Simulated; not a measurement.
input.yaml

```yaml
crystal:
  lattice:
    - [0.0, 3.3131201373, 3.3131201373]
    - [3.3131201373, 0.0, 3.3131201373]
    - [3.3131201373, 3.3131201373, 0.0]
  atoms:
    - { symbol: Hf, position: [0.125, 0.125, 0.125] }
    - { symbol: Hf, position: [0.875, 0.875, 0.875] }
hamiltonian:
  xc: revpbe
  pseudopotentials:
    kind: paw
    paw:
      Hf: "pseudopotentials/Hf.paw"
basis:
  ecutwfc: 420
  fft_grid_basis: typed
kpoints:
  mp_grid: { grid: [14, 14, 14], shift: [0, 0, 0] }
magnetization:
  spin_polarized: false
scf:
  occupations: { method: fermi_dirac, width: 0.1 }
```

Output

```
Engine: dft, aarch64-unknown-linux-gnu
Pseudopotentials: kind: paw
Pseudopotential: Hf, paw, valence charge 26, recommended cutoff 420 eV (normal) 
Functional definition: revPBE
  parameter kappa = 1.245
  parameter beta = 0.06672455060314922
  exchange = pbe_x(kappa = kappa, mu = beta*pi^2/3)
  correlation = pbe_c(beta = beta)
Crystal: 2 atoms, lattice volume = 72.735 Å³
Basis set: ecut = 420 eV, 1411 PW (Γ)
Bands: 32, of which v1, the nominal top of the filled ones, is band 26 counted from 1 (25 counted from 0)
Symmetry: 48 space group operations
Space group: Fd-3m (ITA 227), of the structure as read, at distance tolerance 4.2e-5 Å
k-points: 104 of 2744
Non-local potential: Hf, projectors of the file, l = 0: 3, l = 1: 2, l = 2: 2, l = 3: 3
PAW form: soft (Blöchl's): semilocal exchange-correlation on the pseudo side does not see the compensation charge
PAW frozen core: Hf, regenerated for the run's functional, and the local potential with it (the file was generated under x = pbe(κ = 0.804, μ = 0.2195149727645171), c = pbe(β = 0.06672455060314922))
PAW one-centre angular grid: Hf, 590 points (default); XC on 64 Gauss nodes
Initial density: superposition of atomic densities (neutral atoms: chi_scale 0, normalization atom), corrected by the library's trained network
Initial wavefunctions: pseudopotential atomic-orbital guess
Functional: x = revpbe(κ = 1.245, μ = 0.2195149727645171), c = pbe(β = 0.06672455060314922)
SCF iter   1: F=—  HF=-31455.154517 eV  |F-HF|=—  |Δ(HF+E_count)|=         —  Δρ=4.08e-3  dr2=1.95e-2  ethr=1.77e-3  ⟨swp⟩=3.7  Hψ=10662  notcnv=0
SCF iter   2: F=—  HF=-31455.150474 eV  |F-HF|=—  |Δ(HF+E_count)|=   4.04e-3  Δρ=1.29e-3  dr2=1.46e-3  ethr=3.75e-5  ⟨swp⟩=2.0  Hψ=4591  notcnv=0
SCF iter   3: F=—  HF=-31455.150986 eV  |F-HF|=—  |Δ(HF+E_count)|=   5.12e-4  Δρ=3.99e-4  dr2=9.46e-5  ethr=2.80e-6  ⟨swp⟩=2.0  Hψ=3771  notcnv=0
SCF iter   4: F=—  HF=-31455.151090 eV  |F-HF|=—  |Δ(HF+E_count)|=   1.03e-4  Δρ=2.07e-4  dr2=2.44e-5  ethr=1.82e-7  ⟨swp⟩=2.0  Hψ=6226  notcnv=0
SCF iter   5: F=—  HF=-31455.151051 eV  |F-HF|=—  |Δ(HF+E_count)|=   3.92e-5  Δρ=4.74e-5  dr2=5.78e-7  ethr=4.69e-8  ⟨swp⟩=2.1  Hψ=6119  notcnv=0
SCF iter   6: F=-31455.151052 eV  HF=-31455.151052 eV  |F-HF|=9.05e-8  |Δ(HF+E_count)|=   1.47e-6  Δρ=1.32e-5  dr2=4.80e-8  ethr=1.92e-10  ⟨swp⟩=3.1  Hψ=9224  notcnv=0
SCF 1 converged in 6 iterations: F = -31455.151052 eV  dr2 = 4.80e-8
SCF converged after 6 iterations
Free energy (F): -31455.151052 eV
Harris-Foulkes:  -31455.151052 eV  (|F-HF|=9.05e-8)
Internal energy: -31454.984347 eV  (E = F + TS)
E sigma→0 (E₀):  -31455.067699 eV
Entropy (-TS):   -0.166705 eV (-83.353 meV/atom)
Fermi energy:    10.682143 eV
--- Per-component energies (eV) ---
  E_band       = -410.303015
  E_kinetic    = 849.523216
  E_local      = -13773.777532  (includes V_loc(G=0)·N_el)
  E_nonlocal   = -2490.538583
  E_hartree    = 6345.587390
  E_xc         = -598.249237
  E_vxc        = -528.305681  (∫ρ·V_xc dr)
  E_paw        = -13873.885468  (= ΣΔE_a)
  E_vpaw       = 2841.626626  (= ΣTr[D̂ρ^β])
  E_aug_tail   = -0.000002  (compensation charges beyond the density's cutoff)
  E_ewald      = -7913.379794
  E_core_change = -0.264337  (= ΣΔE_core)
  E_smearing   = -0.166705  (= −TS)
  E_closure    = -0.000000  (closes the sum)
  Σ components = -31455.151052   (vs F -31455.151052, Δ=0.00e0)
```

The run behind this (2 atoms in its input) needed 4.2 s of wall time on 2 threads of Arm Neoverse V2. The host was shared with other jobs. The program was a development build.
